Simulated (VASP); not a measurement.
# NC5H5 in VASP: notebook, part 2 of 2

VASP 6.6.1.

**4. Single point, RPBE**

INCAR reads:

```
SYSTEM = H5C5N
ALGO = Normal
EDIFF = 1E-6
ENCUT = 400
GGA = RP
ISIF = 2
ISMEAR = 0
ISYM = 0
LASPH = .True.
LCHARG = .False.
LREAL = .False.
LWAVE = .False.
NBANDS = 26
NELM = 80
PREC = Accurate
SIGMA = 0.01
```

KPOINTS reads:

```
k-points
0
Gamma
  1 1 1
  0 0 0
```

POSCAR reads:

```
H5C5N                                   
1.0
   14.8295939816      0.0000000000      0.0000000000
    0.0000000000     15.3295939816      0.0000000000
    0.0000000000      0.0000000000     15.8295939816
  N               C               H             
     1     5     5
Selective dynamics
Direct
     0.5211232515000006    0.5059623166999998    0.5981024820000016   F   F   F
     0.5826762672863038    0.5305354127406877    0.5406259195434798   T   T   T
     0.5674178962465415    0.5293665075471968    0.4535790662562559   T   T   T
     0.4836830619776660    0.5011649375153000    0.4241796611872329   T   T   T
     0.4189446446393069    0.4754081644838401    0.4830261582986539   T   T   T
     0.4408744422640657    0.4790021356741958    0.5687496395825312   T   T   T
     0.6476666790734108    0.5523322264731469    0.5656941968893684   T   T   T
     0.6202030939793790    0.5501855691805279    0.4099887428955323   T   T   T
     0.4691468221180651    0.4993003279541270    0.3566124593466721   T   T   T
     0.3524769536863286    0.4528457946014315    0.4630958038094391   T   T   T
     0.3915550212235536    0.4592168975484765    0.6164889781319320   T   T   T
```

Potentials or basis: VASP PAW PBE potentials, release 64 (N, C, H).

Started as:

```sh
> cat potpaw_PBE.64/N/POTCAR potpaw_PBE.64/C/POTCAR potpaw_PBE.64/H/POTCAR > POTCAR
> mpirun -np 4 vasp_gam > vasp.out
```

OUTCAR:

```text
SYSTEM = H5C5N
   EDIFF = 1E-6
   ENCUT = 400
   GGA = RP
   ISIF = 2
   ISMEAR = 0
   ISYM = 0
   LASPH = .True.
   LREAL = .False.
   NELM = 80
   PREC = Accurate

 ion  position               nearest neighbor table
   1  0.521  0.506  0.598-   2 1.34   6 1.34
   2  0.583  0.531  0.541-   7 1.09   1 1.34   3 1.40
   3  0.567  0.529  0.454-   8 1.09   4 1.39   2 1.40
   4  0.484  0.501  0.424-   9 1.09   5 1.39   3 1.39
   5  0.419  0.475  0.483-  10 1.09   4 1.39   6 1.40
   6  0.441  0.479  0.569-  11 1.09   1 1.34   5 1.40
   7  0.648  0.552  0.566-   2 1.09
   8  0.620  0.550  0.410-   3 1.09
   9  0.469  0.499  0.357-   4 1.09
  10  0.352  0.453  0.463-   5 1.09
  11  0.392  0.459  0.616-   6 1.09

IMPORTANT INFORMATION: All symmetrisations will be switched off!
NOSYMM: (Re-)initialisation of all symmetry stuff for point group C_1.

----------------------------------------------------------------------------------------

                                     Primitive cell

  volume of cell :    3598.5678

  direct lattice vectors                    reciprocal lattice vectors
    14.829593982  0.000000000  0.000000000     0.067432730  0.000000000  0.000000000
     0.000000000 15.329593982  0.000000000     0.000000000  0.065233300  0.000000000
     0.000000000  0.000000000 15.829593982     0.000000000  0.000000000  0.063172814

  length of vectors
    14.829593982 15.329593982 15.829593982     0.067432730  0.065233300  0.063172814

  position of ions in fractional coordinates (direct lattice)
     0.521123252  0.505962317  0.598102482
     0.582676267  0.530535413  0.540625920
     0.567417896  0.529366508  0.453579066
     0.483683062  0.501164938  0.424179661
     0.418944645  0.475408164  0.483026158
     0.440874442  0.479002136  0.568749640
     0.647666679  0.552332226  0.565694197
     0.620203094  0.550185569  0.409988743
     0.469146822  0.499300328  0.356612459
     0.352476954  0.452845795  0.463095804
     0.391555021  0.459216898  0.616488978

  ion indices of the primitive-cell ions
   primitive index   ion index
                 1           1
                 2           2
                 3           3
                 4           4
                 5           5
                 6           6
                 7           7
                 8           8
                 9           9
                10          10
                11          11

----------------------------------------------------------------------------------------

 KPOINTS: k-points

Automatic generation of k-mesh.
 Grid dimensions read from file:
 generate k-points for:    1    1    1

 Generating k-lattice:

  Cartesian coordinates                     Fractional coordinates (reciprocal lattice)
     0.067432730  0.000000000  0.000000000     1.000000000  0.000000000  0.000000000
     0.000000000  0.065233300  0.000000000     0.000000000  1.000000000  0.000000000
     0.000000000  0.000000000  0.063172814     0.000000000  0.000000000  1.000000000

  Length of vectors
     0.067432730  0.065233300  0.063172814

  Shift w.r.t. Gamma in fractional coordinates (k-lattice)
     0.000000000  0.000000000  0.000000000

 Subroutine IBZKPT returns following result:
 ===========================================

 Found      1 irreducible k-points:

 Following reciprocal coordinates:
            Coordinates               Weight
  0.000000  0.000000  0.000000      1.000000
   k-points           NKPTS =      1   k-points in BZ     NKDIM =      1   number of bands    NBANDS=     28
   number of dos      NEDOS =    301   number of ions     NIONS =     11
   total plane-waves  NPLWV = ******
   dimension x,y,z NGX =    98 NGY =  100 NGZ =  108
   dimension x,y,z NGXF=   196 NGYF=  200 NGZF=  216
   ions per type =               1   5   5
   NGX,Y,Z   is equivalent  to a cutoff of  10.99, 10.84, 11.34 a.u.
   NGXF,Y,Z  is equivalent  to a cutoff of  21.97, 21.69, 22.68 a.u.
 SYSTEM =  H5C5N
   PREC   = accura    normal or accurate (medium, high low for compatibility)
   ISTART =      0    job   : 0-new  1-cont  2-samecut
   ICHARG =      2    charge: 1-file 2-atom 10-const
   ISPIN  =      1    spin polarized calculation?
   LNONCOLLINEAR =      F non collinear calculations
   LSORBIT =      F    spin-orbit coupling
   LASPH  =      T    aspherical Exc in radial PAW
   ENCUT  =  400.0 eV  29.40 Ry    5.42 a.u.  24.18 25.00 25.81*2*pi/ulx,y,z
   NELM   =     80;   NELMIN=  2; NELMDL= -5     # of ELM steps
   EDIFF  = 0.1E-05   stopping-criterion for ELM
   LREAL  =      F    real-space projection
   EDIFFG = 0.1E-04   stopping-criterion for IOM
   NSW    =      0    number of steps for IOM
   IBRION =     -1    ionic relax: 0-MD 1-quasi-New 2-CG
   NFREE  =      0    steps in history (QN), initial steepest desc. (CG)
   ISIF   =      2    stress and relaxation
   ISYM   =      0    0-nonsym 1-usesym 2-fastsym
   POTIM  = 0.5000    time-step for ionic-motion
   TEBEG  =    0.0;   TEEND  =   0.0 temperature during run
   PSTRESS=    0.0 pullay stress
   NELECT =      30.0000    total number of electrons
   NUPDOWN=      -1.0000    fix difference up-down
   EMIN   =  10.00;   EMAX   =-10.00  energy-range for DOS
   EFERMI =   0.00;   METHOD = LEGACY
   ISMEAR =     0;   SIGMA  =   0.01  broadening in eV -4-tet -1-fermi 0-gaus
   EFERMI_NEDOS =   21; number of points for ismear=-14 and -15
   IALGO  =     38    algorithm
   IMIX   =      4    mixing-type and parameters
     AMIX     =   0.40;   BMIX     =  1.00
     AMIX_MAG =   1.60;   BMIX_MAG =  1.00
  volume/ion in A,a.u.               =     327.14      2207.67
  Fermi-wavevector in a.u.,A,eV,Ry     =   0.331950  0.627294  1.499232  0.110190
  Thomas-Fermi vector in A             =   1.228542
   LORBIT       =      0    0 simple, 1 ext, 2 COOP (PROOUT), +10 PAW based schemes
   GGA     = RP    functional components
   LHFCALC =     F    Hartree Fock is set to
   AEXX    =    0.0000 exact exchange contribution
   IVDW    =     0    specifies the selected vdW correction
   LEPSILON=     F    determine dielectric tensor
   LRPA    =     F    only Hartree local field effects (RPA)
 non-spin polarized calculation
 Gauss-broadening in eV      SIGMA  =   0.01
  energy-cutoff  :      400.00
  volume of cell :     3598.57
 maximum number of plane-waves:     32654
 NGX is ok and might be reduce to    98
   NGX = 49   NGY = 49   NGZ = 51

 number of electron      30.0000001 magnetization

 Free energy of the ion-electron system (eV)
  ---------------------------------------------------
  ext. energy  EPLUGINS =         0.00000000
  ---------------------------------------------------
  free energy    TOTEN  =       -69.57600022 eV

  energy without entropy =      -69.57600022  energy(sigma->0) =      -69.57600022

 E-fermi :  -5.6458     XC(G=0):  -0.4856

 val. band max:       -5.7652934295   @ k =   0.0000   0.0000   0.0000
 cond. band min:      -1.6858692849   @ k =   0.0000   0.0000   0.0000
 fundamental gap:      4.0794241446
 Fermi energy:        -5.6457661604

 k-point     1 :       0.0000    0.0000    0.0000
  band No.  band energies     occupation
      1     -23.4126      2.00000
      2     -19.9163      2.00000
      3     -18.7965      2.00000
      4     -15.4499      2.00000
      5     -15.4048      2.00000
      6     -12.8733      2.00000
[... 19 lines left out ...]
     26       0.9078      0.00000
     27       0.9706      0.00000
 [bands above 27 left out]

------------------------ aborting loop because EDIFF is reached ----------------------------------------

  FORCE on cell =-STRESS in cart. coord.  units (eV):
  Direction    XX          YY          ZZ          XY          YZ          ZX
  --------------------------------------------------------------------------------------
  -------------------------------------------------------------------------------------
  Total        0.0325808     -1.2652172      0.1315724      0.5478446     -0.0721648      0.0082543
  in kB        0.0145058     -0.5633081      0.0585795      0.2439149     -0.0321297      0.0036750
  external PRESSURE =      -0.1634076 kB  Pullay stress =       0.0000000 kB

 VOLUME and BASIS-vectors are now :
 -----------------------------------------------------------------------------
  energy-cutoff  :      400.00
  volume of cell :     3598.57
      direct lattice vectors                 reciprocal lattice vectors
    14.829593982  0.000000000  0.000000000     0.067432730  0.000000000  0.000000000
     0.000000000 15.329593982  0.000000000     0.000000000  0.065233300  0.000000000
     0.000000000  0.000000000 15.829593982     0.000000000  0.000000000  0.063172814

 POSITION                                       TOTAL-FORCE (eV/Angst)
 -----------------------------------------------------------------------------------
      7.72805      7.75620      9.46772         0.072191      0.009607      0.363593
      8.64085      8.13289      8.55789         0.220406      0.078750      0.047923
      8.41458      8.11497      7.17997         0.186095      0.076717     -0.173936
      7.17282      7.68266      6.71459        -0.047903     -0.005783     -0.247755
      6.21278      7.28781      7.64611        -0.240402     -0.084316     -0.083779
      6.53799      7.34291      9.00308        -0.182849     -0.073414      0.134088
      9.60463      8.46703      8.95471         0.035105      0.011493      0.022783
      9.19736      8.43412      6.48996         0.032225      0.012910     -0.032062
      6.95726      7.65407      5.64503        -0.010079     -0.001636     -0.048957
      5.22709      6.94194      7.33062        -0.041319     -0.014405     -0.016703
      5.80660      7.03961      9.75877        -0.023471     -0.009923      0.034805
 -----------------------------------------------------------------------------------
    total drift:                               -0.001458     -0.000664      0.000248

  FREE ENERGIE OF THE ION-ELECTRON SYSTEM (eV)
  ---------------------------------------------------
  free  energy   TOTEN  =       -69.5760002222 eV

  energy  without entropy=      -69.5760002222  energy(sigma->0) =      -69.57600022
```

Run time: 52 s. Hardware: 4 MPI ranks of Intel Xeon Platinum 8488C (Sapphire Rapids), shared host; peak memory 0.66 GiB.

Results:

```yaml
Free_energy: -69.5760 eV
Largest_force: 0.371 eV/Å
Gap_between_the_frontier_levels: 4.08 eV
```

Forces in eV/Å, atoms in the order of the input:
```
N    0.072  0.010  0.364
C    0.220  0.079  0.048
C    0.186  0.077 -0.174
C   -0.048 -0.006 -0.248
C   -0.240 -0.084 -0.084
C   -0.183 -0.073  0.134
H    0.035  0.011  0.023
H    0.032  0.013 -0.032
H   -0.010 -0.002 -0.049
H   -0.041 -0.014 -0.017
H   -0.023 -0.010  0.035
```

Levels at points of the mesh, in eV from the valence-band top:
| k point | band 11 | band 12 | band 13 | band 14 | band 15 | band 16 | band 17 | band 18 | band 19 | band 20 |
| --- | --- | --- | --- | --- | --- | --- | --- | --- | --- | --- |
| (0.00, 0.00, 0.00) | -3.87 | -2.87 | -1.34 | -0.74 | 0.00 | 4.08 | 4.44 | 5.22 | 5.80 | 5.92 |

Caveat: the cutoff is under 1.25 times the usual one of these potentials, so pressure, stress and relaxed cells hold a basis-set (Pulay) error; the PAW data sets were made with another functional, which shifts forces and pressure a little. As with any semilocal functional, this RPBE gap is likely too small.

**5. Single point, RPBE+D3(BJ)**

INCAR, as its differences from that of step 4:

```diff
@@ -8,2 +8,3 @@
 ISYM = 0
+IVDW = 12
 LASPH = .True.
```

KPOINTS is that of step 4.

POSCAR is that of step 4.

Started as:

```sh
> cat potpaw_PBE.64/N/POTCAR potpaw_PBE.64/C/POTCAR potpaw_PBE.64/H/POTCAR > POTCAR
> mpirun -np 4 vasp_gam > vasp.out
```

It took 52 s on 4 MPI ranks of Intel Xeon Platinum 8488C (Sapphire Rapids), shared host; peak memory 0.66 GiB.

Results (log left out):

```
Free energy                     : -71.0055 eV
Largest force                   : 0.234 eV/Å
Gap between the frontier levels : 4.08 eV
Dispersion energy per atom      : -0.130 eV
```

Forces on the atoms (eV/Å):
```
N    0.045  0.006  0.229
C    0.136  0.051 -0.019
C    0.086  0.036 -0.081
C   -0.023 -0.003 -0.125
C   -0.112 -0.040 -0.039
C   -0.132 -0.050  0.038
H   -0.002 -0.001  0.000
H   -0.004 -0.002  0.000
H    0.000  0.000  0.001
H    0.005  0.002 -0.002
H    0.002  0.001 -0.002
```

Levels at points of the mesh, in eV from the valence-band top:
| k point | band 12 | band 13 | band 14 | band 15 | band 16 | band 17 | band 18 | band 19 |
| --- | --- | --- | --- | --- | --- | --- | --- | --- |
| (0.00, 0.00, 0.00) | -2.87 | -1.34 | -0.74 | 0.00 | 4.08 | 4.44 | 5.22 | 5.80 |

Caveat: the cutoff is under 1.25 times the usual one of these potentials, so pressure, stress and relaxed cells hold a basis-set (Pulay) error; the PAW data sets were made with another functional, which shifts forces and pressure a little. RPBE gaps usually lie below the measured ones, often by a third to a half.

**6. Summary**

```tsv
task	level	cell	atoms held fixed (from 0)	gap on the mesh (eV)	largest force (eV/Å)
relaxation of the atoms	PBE+D3(BJ)	atoms relaxed	[0]	4.03	-
single point	PBE	as given	-	4.03	0.02
single point	RPBE	as given	-	4.08	0.37
single point	RPBE+D3(BJ)	as given	-	4.08	0.23
```

Alike in all rows: potentials or basis VASP PAW PBE potentials, release 64 (N, C, H); no spin polarisation; k mesh 1 × 1 × 1; cutoff (eV) 400; smearing gaussian 0.01 eV.

On the cell as given the gap runs from 4.03 eV (PBE) to 4.08 eV (RPBE).

Caveats: the cutoff is under 1.25 times the usual one of these potentials, so pressure, stress and relaxed cells hold a basis-set (Pulay) error; the PAW data sets were made with another functional, which shifts forces and pressure a little (some runs).

Absolute energies hang on the potentials; compare differences alone.
